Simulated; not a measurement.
Be$_{4}$Au: relaxation

Input:

```yaml
crystal:
  lattice:
    - [-0.002452, 3.065687, 3.065745]
    - [3.061737, -0.001044, 3.064336]
    - [3.061715, 3.064257, -0.001022]
  atoms:
    - { symbol: Be, position: [0.542801, 0.651946, 0.669903] }
    - { symbol: Be, position: [0.645729, 0.676873, 0.143184] }
    - { symbol: Be, position: [0.644882, 0.120918, 0.629367] }
    - { symbol: Au, position: [0.008674, 0.046788, 0.942233] }
    - { symbol: Be, position: [0.247592, 0.221044, 0.21725] }
kpoints:
  mp_grid: { grid: [5, 5, 5], shift: [0.5, 0.0, 0.0] }
magnetization:
  spin_polarized: false
scf:
  occupations: { method: fermi_dirac }
  lower_state_search: "off"
hamiltonian:
  pseudopotentials: { kind: paw }
  xc: pbe
basis:
  ecutwfc: 420
  fft_grid_basis: typed
relax:
  max_steps: 80
output:
  forces: true
  stress: true
  eigenvalues: true
  populations: true
  elf: true
  write_potential: true
  volumetric_format: npy
  dos:
    e_range: [-12, 8]
    de: 0.05
    projected: { site_lists: { Au: [Au], Be: [Be] } }
  write_density: true
  bader: false
checkpoint:
  read: saved_state
```

The command:

```bash
dft run input.yaml --threads 2 --pin off --max-ram 4096MiB --backend cpu --events-out ev --progress --plain --runs-dir out
```

Origin of the cell: a cell with a point defect, so it need not be a known compound.

The smearing width isn't typed, so it takes its default of 0.1 eV.

The saved state is a converged single point of the same cell.

Steps:

```
step  ΔF (meV/atom)  max force component (eV/Å)  SCF iterations  step was
   1            0.0                       1.396               5  accepted
   2          -82.7                       0.444               6  accepted
   3         -107.5                       0.105               6  accepted
   4         -108.6                       0.026               6  accepted
   5         -108.7                       0.005               5  accepted
```

Before:

Space group P1 (No. 1); the run's cell has a = 4.336 Å, b = 4.332 Å, c = 4.332 Å, α = 60.05°, β = 60.02°, γ = 60.02°. Shortest distances: Be–Be 2.05 Å, Au–Be 2.24 Å.

After:

Space group R3m (No. 160); the run's cell has a = 4.336 Å, b = 4.332 Å, c = 4.332 Å, α = 60.05°, β = 60.02°, γ = 60.02°. Shortest distances: Be–Be 2.15 Å, Au–Be 2.54 Å.

```xyz
5
Lattice="-0.0025 3.0657 3.0657 3.0617 -0.0010 3.0643 3.0617 3.0643 -0.0010" Properties=species:S:1:pos:R:3 pbc="T T T"
Be    3.8643    3.7878    3.8579
Be    2.3455    2.2655    3.8591
Be    2.3447    3.7869    2.3363
Au    3.1062    3.0265    0.0323
Be    1.5593    1.5107    1.5814
```

* Free energy lowered by: 108.7 meV/atom
* Final pressure: -8.43 GPa
* Relaxation steps listed: 5

Caveats: no moments, though an odd count or open d shells may carry them; no spin-orbit coupling, though heavy elements are present; the SCF threshold is looser than advised for a stress; the k mesh is coarse if the cell is a metal.

It ran for 41 s on 2 threads of Arm Neoverse N1 (shared host), peak memory 0.39 GiB, from a saved density.
